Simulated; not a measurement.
## AgI (R3m) at 3 levels of theory

One geometry, relaxed with PBE; plane waves with PAW potentials, scalar-relativistic unless the row names spin-orbit coupling. No spin polarisation but for the spin–orbit row. Gaps are the least over mesh and band path; pressure is positive in compression.

```
Ag I
1.0
     2.34470    1.35371    3.82134
    -2.34470    1.35371    3.82134
     0.00000   -2.70743    3.82134
Ag I
1 1
Cartesian
  0.0000 0.0000 0.0020
  0.0000 0.0000 8.5960
```

```
level  cutoff (eV)  k mesh  gap (eV)  pressure (GPa)
  PBE          420   6×6×6      1.34             0.0
```

What comes out on the same cell with PBE with spin-orbit coupling, LDA?

| level | cutoff (eV) | k mesh | gap (eV) | pressure (GPa) |
| --- | --- | --- | --- | --- |
| PBE with spin-orbit coupling | 420 | 6×6×6 | 1.12 | 0.0 |
| LDA | 420 | 6×6×6 | 1.06 | -3.8 |

Spin-orbit coupling matters for the bands of heavy elements and enters only rows that name it.

The cell was relaxed from a distorted copy of a database structure.

Time and hardware: 4 of the runs behind this (inputs of 2 atoms) took 72 s to 1.7 min of wall time each, on one thread of Intel Xeon at 2.5 GHz (Skylake/Cascade Lake). The hosts were shared, so the times are rough. The program was a development build.
